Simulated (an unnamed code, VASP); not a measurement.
# Al2SiCN2 (twisted h-AlN/h-SiC alternating trilayer, 27.80 deg) in two plane-wave programs, part 2 of 2

Wanted: the spread between two codes on one cell, functional and k mesh. The cell is taken from a series of runs on this material, whose earlier steps may have relaxed, scaled, displaced or heated it; both programs get it as it stands.

VASP 6.6.1 and the unnamed code.

So far: Set-up; VASP: single point, PBE.

**3. The unnamed code: single point, PBE**

Level of this step: the unnamed code beside VASP: Kohn-Sham DFT, plane waves, PBE (unnamed code).

The unnamed code runs on its default PAW (the set named soft_2) files.

The same cell, functional, mesh and smearing now go to the unnamed code, which takes its cutoff from its data sets.

Input file input.yaml:

```yaml
crystal:
  lattice:
    - [11.2313, 0.0, 0.0]
    - [-5.61565, 9.72659, 0.0]
    - [0.0, 0.0, 20.35]
  atoms:
    - { symbol: Al, position: [0.13297, 0.18336, 0.34837] }
    - { symbol: "N", position: [0.17942, 0.05252, 0.34436] }
    - { symbol: Al, position: [0.20357, 0.48949, 0.34388] }
    - { symbol: "N", position: [0.24612, 0.35938, 0.34374] }
    - { symbol: Al, position: [0.28644, 0.79354, 0.34052] }
    - { symbol: "N", position: [0.33687, 0.67039, 0.34441] }
    - { symbol: Al, position: [0.36836, 0.11102, 0.34539] }
    - { symbol: "N", position: [0.41, 0.9803, 0.34372] }
    - { symbol: Al, position: [0.43534, 0.4063, 0.34673] }
    - { symbol: "N", position: [0.4802, 0.27518, 0.34693] }
    - { symbol: Al, position: [0.50479, 0.70787, 0.34777] }
    - { symbol: "N", position: [0.56696, 0.59744, 0.34628] }
    - { symbol: Al, position: [0.5892, 0.0199, 0.3491] }
    - { symbol: "N", position: [0.64982, 0.89811, 0.34397] }
    - { symbol: Al, position: [0.67104, 0.33433, 0.34464] }
    - { symbol: "N", position: [0.71208, 0.20852, 0.34325] }
    - { symbol: Al, position: [0.74014, 0.636, 0.34331] }
    - { symbol: "N", position: [0.7918, 0.51452, 0.34555] }
    - { symbol: Al, position: [0.82315, 0.94673, 0.34224] }
    - { symbol: "N", position: [0.87147, 0.82869, 0.34658] }
    - { symbol: Al, position: [0.90336, 0.25188, 0.34616] }
    - { symbol: "N", position: [0.95365, 0.12485, 0.34002] }
    - { symbol: Al, position: [0.96944, 0.5696, 0.34306] }
    - { symbol: "N", position: [0.02199, 0.43681, 0.34547] }
    - { symbol: Al, position: [0.04766, 0.8739, 0.34307] }
    - { symbol: "N", position: [0.10899, 0.74387, 0.3427] }
    - { symbol: Si, position: [0.7392, 0.10215, 0.49675] }
    - { symbol: C, position: [0.80371, 0.29028, 0.49952] }
    - { symbol: Si, position: [0.66826, 0.3332, 0.4938] }
    - { symbol: C, position: [0.70942, 0.50881, 0.49497] }
    - { symbol: Si, position: [0.4236, 0.01831, 0.49895] }
    - { symbol: C, position: [0.47144, 0.20388, 0.50413] }
    - { symbol: Si, position: [0.58255, 0.56426, 0.5002] }
    - { symbol: C, position: [0.6521, 0.75436, 0.49938] }
    - { symbol: Si, position: [0.36135, 0.2543, 0.50269] }
    - { symbol: C, position: [0.40769, 0.43918, 0.49818] }
    - { symbol: Si, position: [0.13002, 0.95021, 0.50228] }
    - { symbol: C, position: [0.17379, 0.12165, 0.50081] }
    - { symbol: Si, position: [0.51875, 0.79501, 0.50108] }
    - { symbol: C, position: [0.56322, 0.97092, 0.49782] }
    - { symbol: Si, position: [0.28737, 0.4937, 0.49815] }
    - { symbol: C, position: [0.32777, 0.67118, 0.50018] }
    - { symbol: Si, position: [0.05388, 0.17914, 0.50158] }
    - { symbol: C, position: [0.09306, 0.35768, 0.49627] }
    - { symbol: Si, position: [0.81339, 0.86331, 0.50212] }
    - { symbol: C, position: [0.86792, 0.04596, 0.49606] }
    - { symbol: Si, position: [0.20867, 0.72416, 0.49931] }
    - { symbol: C, position: [0.25468, 0.89178, 0.50102] }
    - { symbol: Si, position: [0.96999, 0.41621, 0.49913] }
    - { symbol: C, position: [0.01045, 0.58302, 0.49833] }
    - { symbol: Si, position: [0.89631, 0.63679, 0.50087] }
    - { symbol: C, position: [0.95582, 0.82774, 0.49697] }
    - { symbol: Al, position: [0.12896, 0.18524, 0.6545] }
    - { symbol: "N", position: [0.17597, 0.04976, 0.65773] }
    - { symbol: Al, position: [0.19581, 0.48193, 0.65873] }
    - { symbol: "N", position: [0.2518, 0.35787, 0.65453] }
    - { symbol: Al, position: [0.27592, 0.78951, 0.65759] }
    - { symbol: "N", position: [0.32671, 0.67039, 0.64909] }
    - { symbol: Al, position: [0.3529, 0.10067, 0.65711] }
    - { symbol: "N", position: [0.40719, 0.98251, 0.65873] }
    - { symbol: Al, position: [0.43879, 0.40688, 0.65271] }
    - { symbol: "N", position: [0.49036, 0.28454, 0.65695] }
    - { symbol: Al, position: [0.51392, 0.71635, 0.65333] }
    - { symbol: "N", position: [0.55582, 0.5858, 0.65603] }
    - { symbol: Al, position: [0.59499, 0.02951, 0.65846] }
    - { symbol: "N", position: [0.63639, 0.89005, 0.65497] }
    - { symbol: Al, position: [0.66769, 0.33268, 0.65669] }
    - { symbol: "N", position: [0.71423, 0.20491, 0.65285] }
    - { symbol: Al, position: [0.7379, 0.63815, 0.65808] }
    - { symbol: "N", position: [0.78463, 0.50664, 0.65351] }
    - { symbol: Al, position: [0.82668, 0.9574, 0.65366] }
    - { symbol: "N", position: [0.87527, 0.82235, 0.65584] }
    - { symbol: Al, position: [0.8885, 0.2495, 0.65542] }
    - { symbol: "N", position: [0.9483, 0.12681, 0.65539] }
    - { symbol: Al, position: [0.9796, 0.57155, 0.65495] }
    - { symbol: "N", position: [0.02476, 0.42938, 0.6571] }
    - { symbol: Al, position: [0.0415, 0.86592, 0.65816] }
    - { symbol: "N", position: [0.11493, 0.74658, 0.65693] }
kpoints:
  mp_grid: { grid: [1, 1, 1] }
hamiltonian:
  xc: pbe
scf:
  occupations: { method: fermi_dirac, width: 0.05 }
output:
  forces: true
  eigenvalues: true
  populations: true
```

Started as:

```bash
$ dft run input.yaml --threads 4 --pin off --max-ram 8192MiB --backend cpu --events-out ev --progress --plain --runs-dir out
```

Numbers of over 12 decimals in the logs are rounded to 6 here.

What it wrote:

```text
Engine: dft, aarch64-unknown-linux-gnu
Pseudopotentials: kind: paw
Pseudopotential: Al, paw, valence charge 3, recommended cutoff 420 eV (normal), Al.paw
Pseudopotential: N, paw, valence charge 5, recommended cutoff 420 eV (normal), N.paw
Pseudopotential: Si, paw, valence charge 4, recommended cutoff 420 eV (normal), Si.paw
Pseudopotential: C, paw, valence charge 4, recommended cutoff 420 eV (normal), C.paw
Functional definition: PBE
  parameter kappa = 0.804
  parameter beta = 0.066725
  exchange = pbe_x(kappa = kappa, mu = beta*pi^2/3)
  correlation = pbe_c(beta = beta)
Crystal: 78 atoms, lattice volume = 2223.080 Å³
Basis set: ecut = 420 eV, 43467 PW (Γ), exchange–correlation on 160×160×288 points (8 copies of the dense FFT grid, shifted against one another)
Bands: 234, of which v1, the nominal top of the filled ones, is band 156 counted from 1 (155 counted from 0)
Symmetry: 1 space group operations
Space group: P1 (ITA 1), of the structure as read, at distance tolerance 1.3e-4 Å
k-points: 1
Non-local potential: Al, projectors of the file, l = 0: 2, l = 1: 2, l = 2: 1
Non-local potential: N, projectors of the file, l = 0: 2, l = 1: 2, l = 2: 1
Non-local potential: Si, projectors of the file, l = 0: 2, l = 1: 2, l = 2: 2
Non-local potential: C, projectors of the file, l = 0: 2, l = 1: 2, l = 2: 1
PAW form: soft (Blöchl's): semilocal exchange-correlation on the pseudo side does not see the compensation charge
PAW one-centre angular grid: Al, 110 points (default); XC on 64 Gauss nodes
PAW one-centre angular grid: N, 110 points (default); XC on 64 Gauss nodes
PAW one-centre angular grid: Si, 110 points (default); XC on 64 Gauss nodes
PAW one-centre angular grid: C, 110 points (default); XC on 64 Gauss nodes
Initial density: superposition of atomic densities (neutral atoms: chi_scale 0, normalization atom), corrected by the library's trained network
Initial wavefunctions: pseudopotential atomic-orbital guess
Functional: x = pbe(κ = 0.804, μ = 0.219515), c = pbe(β = 0.066725)
SCF iter   1: F=—  HF=-35513.824848 eV  |F-HF|=—  |Δ(HF+E_count)|=         —  Δρ=2.25e-3  dr2=2.54e-1  ethr=1.77e-3  ⟨swp⟩=7.0  Hψ=1248  notcnv=0  defer=62
preconditioner: auto → Resta (q_TF=auto, 1.967 Å⁻¹)  ε∞=2.7  [insulator: Δε(μ)=1.439 eV  Ē_g=10.618 eV  σ=0.050 eV  W_gap=1.00  n_scr=312 (ndim 8)  ℏωp=13.9 eV  f_vac=0.488  D(μ)=0.00/eV (n_scr^D=0)  ε∞_Penn≈2.7  vacuum switching on, ρ_ref=8.2e-3 e/Å³]
SCF iter   2: F=—  HF=-35513.803933 eV  |F-HF|=—  |Δ(HF+E_count)|=   2.09e-2  Δρ=1.25e-3  dr2=3.76e-2  ethr=8.13e-5  ⟨swp⟩=3.0  Hψ=435  notcnv=0  defer=69
SCF iter   3: F=—  HF=-35513.813016 eV  |F-HF|=—  |Δ(HF+E_count)|=   9.08e-3  Δρ=6.11e-4  dr2=1.08e-2  ethr=1.20e-5  ⟨swp⟩=2.0  Hψ=291  notcnv=0  defer=69
SCF iter   4: F=—  HF=-35513.813616 eV  |F-HF|=—  |Δ(HF+E_count)|=   6.00e-4  Δρ=2.06e-4  dr2=1.17e-3  ethr=3.46e-6  ⟨swp⟩=2.0  Hψ=296  notcnv=0  defer=69
SCF iter   5: F=—  HF=-35513.813767 eV  |F-HF|=—  |Δ(HF+E_count)|=   1.51e-4  Δρ=7.43e-5  dr2=1.38e-4  ethr=3.75e-7  ⟨swp⟩=2.0  Hψ=320  notcnv=0  defer=69
SCF iter   6: F=—  HF=-35513.813777 eV  |F-HF|=—  |Δ(HF+E_count)|=   9.89e-6  Δρ=3.27e-5  dr2=2.36e-5  ethr=4.42e-8  ⟨swp⟩=2.0  Hψ=321  notcnv=0  defer=69
SCF iter   7: F=—  HF=-35513.814761 eV  |F-HF|=—  |Δ(HF+E_count)|=   9.84e-4  Δρ=9.21e-6  dr2=2.29e-6  ethr=7.56e-9  ⟨swp⟩=2.0  Hψ=381  notcnv=0  defer=69
SCF iter   8: F=—  HF=-35513.814763 eV  |F-HF|=—  |Δ(HF+E_count)|=   1.63e-6  Δρ=3.74e-6  dr2=3.76e-7  ethr=7.34e-10  ⟨swp⟩=2.0  Hψ=307  notcnv=0  defer=69
SCF iter   9: F=-35513.814763 eV  HF=-35513.814763 eV  |F-HF|=5.61e-9  |Δ(HF+E_count)|=   1.28e-7  Δρ=1.28e-6  dr2=3.78e-8  ethr=3.21e-11  ⟨swp⟩=25.0  Hψ=2034  notcnv=0
SCF 1 converged in 9 iterations: F = -35513.814763 eV  dr2 = 3.78e-8
  greatest PAW one-centre occupation: 0.799 electrons in one spin orbital (limit 2), on the N atom at site 77 (counted from 0), in its partial waves of l = 0
SCF converged after 9 iterations
Free energy (F): -35513.814763 eV
Harris-Foulkes:  -35513.814763 eV  (|F-HF|=5.61e-9)
Internal energy: -35513.814758 eV  (E = F + TS)
E sigma→0 (E₀):  -35513.814761 eV
Entropy (-TS):   -0.000005 eV (-0.000 meV/atom)
Fermi energy:    0.847409 eV
--- Per-component energies (eV) ---
  E_band       = -1718.374407
  E_kinetic    = 5789.623861
  E_local      = -93064.937238  (includes V_loc(G=0)·N_el)
  E_nonlocal   = 2150.010854
  E_hartree    = 44138.901994
  E_xc         = -3959.116424
  E_vxc        = -4143.969801  (∫ρ·V_xc dr)
  E_paw        = -23434.292866  (= ΣΔE_a)
  E_vpaw       = -726.923558  (= ΣTr[D̂ρ^β])
  E_aug_tail   = 0.002685  (compensation charges beyond the density's cutoff)
  E_ewald      = 32865.992377
  E_smearing   = -0.000005  (= −TS)
  E_closure    = 0.000000  (closes the sum)
  Σ components = -35513.814763   (vs F -35513.814763, Δ=0.00e0)
--- Forces (eV/Å), atoms counted from 1 ---
  atom   1  Al    -0.31753789    -1.46858039    -0.30673001
  atom   2  N      1.35035046     0.10707458    -0.08603979
  atom   3  Al    -1.10637125     0.50847108     0.07893446
  atom   4  N      2.98577725     1.20002042    -0.11366084
  atom   5  Al    -1.06044560     1.87080161     0.11694842
  atom   6  N     -0.78387422    -1.61746723    -0.57018115
  atom   7  Al    -2.87718084    -4.77611380    -0.21767357
  atom   8  N      1.54673652    -1.65118815     0.10000617
  atom   9  Al    -1.61234889     1.16602256     0.14298725
  atom  10  N      2.08332199     5.54646760    -0.29302800
  atom  11  Al     0.92586857     3.87371624    -0.40539935
  atom  12  N      0.97029283    -3.64630995    -0.11095567
  atom  13  Al    -0.14903431     0.82584435    -0.27856237
  atom  14  N     -2.53030736    -1.48294261    -0.02119860
  atom  15  Al    -2.57445540     0.73120670    -0.14255068
  atom  16  N      3.36480842    -2.47274624     0.12365898
  atom  17  Al    -0.50866370     2.92471088     0.32796816
  atom  18  N      0.57633419    -0.60276728    -0.63111162
  atom  19  Al    -1.42066840     2.39504542     0.05945445
  atom  20  N      2.19361737    -4.39366849    -0.42197882
  atom  21  Al    -1.83231005     0.52162464    -0.30985979
  atom  22  N     -0.54614238     0.47638103    -0.06489560
  atom  23  Al     1.93571723    -0.76044218     0.29443159
  atom  24  N     -0.35755746     0.30954849    -0.18762920
[...]
atom  71  Al    -0.98456082    -3.33775255    -0.14906311
  atom  72  N     -3.71705691    -1.58317511     0.30249714
  atom  73  Al     1.22126859     1.17598770    -0.13586741
  atom  74  N     -0.11846291     2.15413190     0.34321839
  atom  75  Al    -0.41628169    -2.16370519    -0.27772870
  atom  76  N     -3.46911923     0.15020496     0.22990220
  atom  77  Al     4.22313563     1.51040439    -0.22516801
  atom  78  N     -6.77772155    -0.97396931     0.34200172
  max |Σ_I F_I| component: 6.50e-5 eV/Å
--- Band table (eV) ---
  k-point 0: bands = [... 152 lower, -0.3852, -0.0903, -0.0001, 0.1815, 1.5119, 1.8887, 1.9392, 2.1472, ... 74 higher]
--- Löwdin populations: 78 sites ---
  site symbol       q [e]
     0     Al      1.8551
     1      N      6.0621
     2     Al      1.8519
     3      N      6.0765
     4     Al      1.8376
     5      N      6.1171
     6     Al      1.8291
     7      N      6.0677
     8     Al      1.8759
     9      N      6.1101
    10     Al      1.8491
    11      N      6.0868
    12     Al      1.9014
    13      N      6.0626
    14     Al      1.8603
    15      N      6.0498
    16     Al      1.8284
    17      N      6.1113
    18     Al      1.8192
    19      N      6.0947
    20     Al      1.8729
    21      N      6.0825
    22     Al      1.8602
    23      N      6.0541
[...]
70     Al      1.8567
    71      N      6.0863
    72     Al      1.8301
    73      N      6.1064
    74     Al      1.8869
    75      N      6.0758
    76     Al      1.8492
    77      N      6.1108
  spilling = 0.010450 (of n_electrons = 312.000000)
```

Elapsed: 21 s, on 4 threads of Arm Neoverse V1, shared host; peak memory 2.1 GiB.

Reading the cycles: dr2 is the Hartree energy of the density residual (eV), the measure of convergence; HF is the Harris–Foulkes estimate of the energy, which meets the free energy F at convergence.

**4. Differences**

Known differences besides the potentials themselves: the cutoff is 420 eV in the unnamed code and 520 eV in VASP (PREC = Accurate, projectors in real space). Total energies have different zeros and are not compared.

Compared:

```tsv
quantity	unnamed code	VASP	difference
gap on the k mesh (eV)	1.330	1.323	+0.007
```

Forces on 7 of the 78 atoms, those with the largest forces and the largest differences (eV/Å; atoms numbered as in POSCAR):

```tsv
atom	unnamed code x, y, z	VASP x, y, z
Al16	3.888, 4.442, 0.166	3.912, 4.485, 0.163
N31	2.083, 5.546, -0.293	2.101, 5.588, -0.295
N52	-6.778, -0.974, 0.342	-6.832, -0.978, 0.345
Si57	-7.065, 1.859, -0.359	-7.054, 1.866, -0.360
Si62	5.046, 5.479, -0.497	5.028, 5.465, -0.500
C68	8.403, -2.376, -0.545	8.394, -2.375, -0.546
C69	-4.613, -6.306, 0.155	-4.601, -6.293, 0.160
```

The forces differ by 11 meV/Å r.m.s., which is 0.6 % of the r.m.s. force of 1.985 eV/Å (both taken over all components). A gap on the mesh is an upper bound, since the band edges may lie between its points. Where the cell holds vacuum, a pressure given here is an average over it and none of the material.

**5. What came out**

```json
{
  "r.m.s. force difference (single point, PBE)": "0.56 % of the r.m.s. force"
}
```

The r.m.s. force difference is 0.56 % of the r.m.s. force (single point, PBE), within the 3 % picked in this series as the mark of a large difference. How closely two codes agree says nothing of how well the functional describes the real material.

[Lines on the potential files, build, host, timing and source positions are cut from VASP's logs without a mark.]

[Logs are printed without paths, hosts, clocks, repeated set-up lines and the standing remarks that a program may print on its own settings, such as how far it seeks lower states.]

[Hosts, paths, dates, database ids (printed as entryN), source tags and the programs' standing remarks are cut or masked in the printed files.]

[VASP runs that did not converge can be left out without a line of their own.]
